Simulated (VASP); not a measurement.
# Ag₁₂CO: harmonic vibrations of an adsorbate, by atoms left free

Ag₁₂CO, slab, 14 atoms in the cell. PBE, harmonic vibrations; PAW potentials Ag, C, O (PBE set).

| Atoms left free | Zero-point energy (eV) | Vibrational entropy at 298 K (meV/K) | Displaced cells | Ionic steps, all stages | Electronic steps, all stages | Time (s) |
|---|---|---|---|---|---|---|
| the adsorbate | 0.156 | 0.674 | 12 | 89 | 836 | 1260 |
| the adsorbate and the three nearest surface atoms | 0.206 | 2.162 | 30 | 107 | 996 | 1551 |
| the adsorbate and four metal atoms around it | 0.223 | 2.700 | 36 | 113 | 1059 | 1643 |

Limits: the slab is thin and the surface cell small, so the value carries both errors; the zero-point energy and the entropy count all atoms left free, so they grow with their number.

## Input of the first row

INCAR.step1:
```
  PREC = Accurate
  ENCUT = 400
  EDIFF = 1E-7
  ISMEAR = 1
  SIGMA = 0.1
  LREAL = False
  LASPH = True
  NELM = 100
  ALGO = Normal
  LWAVE = False
  LCHARG = False
  KPAR = 2
  IBRION = 2
  NSW = 100
  ISIF = 2
  EDIFFG = -0.01
  POTIM = 0.5
```

INCAR.step2, as INCAR.step1 but for:
```
- IBRION = 2
- NSW = 100
- ISIF = 2
- EDIFFG = -0.01
- POTIM = 0.5
+ IBRION = 5
+ NFREE = 2
+ POTIM = 0.015
+ NSW = 1
```

KPOINTS:
```
k-points
0
Gamma
  3 3 1
```

POSCAR.step1:
```
Ag12CO
1.0
    5.8600000000      0.0000000000      0.0000000000
    2.9300000000      5.0749088662      0.0000000000
    0.0000000000      0.0000000000     21.1300000000
Ag C O
12 1 1
Selective dynamics
Direct
    0.0000000000      0.0000000000      0.2839564600  F F F
    0.5000000000      0.0000000000      0.2839564600  F F F
    0.0000000000      0.5000000000      0.2839564600  F F F
    0.5000000000      0.5000000000      0.2839564600  F F F
   -0.1666666667      0.3333333333      0.3973024136  T T T
    0.3333333333      0.3333333333      0.3973024136  T T T
   -0.1666666667      0.8333333333      0.3973024136  T T T
    0.3333333333      0.8333333333      0.3973024136  T T T
    0.0000000000      0.0000000000      0.5106483673  T T T
    0.5000000000      0.0000000000      0.5106483673  T T T
    0.0000000000      0.5000000000      0.5106483673  T T T
    0.5000000000      0.5000000000      0.5106483673  T T T
    0.1666666667      0.1666666667      0.5779524158  T T T
    0.1666666667      0.1666666667      0.6333239255  T T T
```

POSCAR.step2:
```
Ag12CO
1.0
    5.8600000000      0.0000000000      0.0000000000
    2.9300000000      5.0749088662      0.0000000000
    0.0000000000      0.0000000000     21.1300000000
Ag C O
12 1 1
Selective dynamics
Direct
    0.0000000000      0.0000000000      0.2839564600  F F F
    0.5000000000      0.0000000000      0.2839564600  F F F
    0.0000000000      0.5000000000      0.2839564600  F F F
    0.5000000000      0.5000000000      0.2839564600  F F F
    0.8374022674      0.3312988662      0.3961741959  F F F
    0.3312988662      0.3312988662      0.3961741959  F F F
    0.8333333333      0.8333333333      0.4001428165  F F F
    0.3312988662      0.8374022674      0.3961741959  F F F
    0.9963214184      0.9963214184      0.5112233111  F F F
    0.5073571632      0.9963214184      0.5112233111  F F F
    0.9963214184      0.5073571632      0.5112233111  F F F
    0.5000000000      0.5000000000      0.5046088427  F F F
    0.1666666667      0.1666666667      0.5850928077  T T T
    0.1666666667      0.1666666667      0.6404437529  T T T
```

Commands (each step's output is kept before the next begins):
```
cat potpaw_PBE.64/Ag/POTCAR potpaw_PBE.64/C/POTCAR potpaw_PBE.64/O/POTCAR > POTCAR
cp INCAR.step1 INCAR
cp POSCAR.step1 POSCAR
mpirun -np 8 vasp_std > vasp.out
# POSCAR: the relaxed cell, only the named atoms free
cp INCAR.step2 INCAR
cp POSCAR.step2 POSCAR
mpirun -np 8 vasp_std > vasp.out
```

VASP 6.6.1 took 1260 s on 8 cores (AMD EPYC 9R45 (Zen 5)), a shared host.
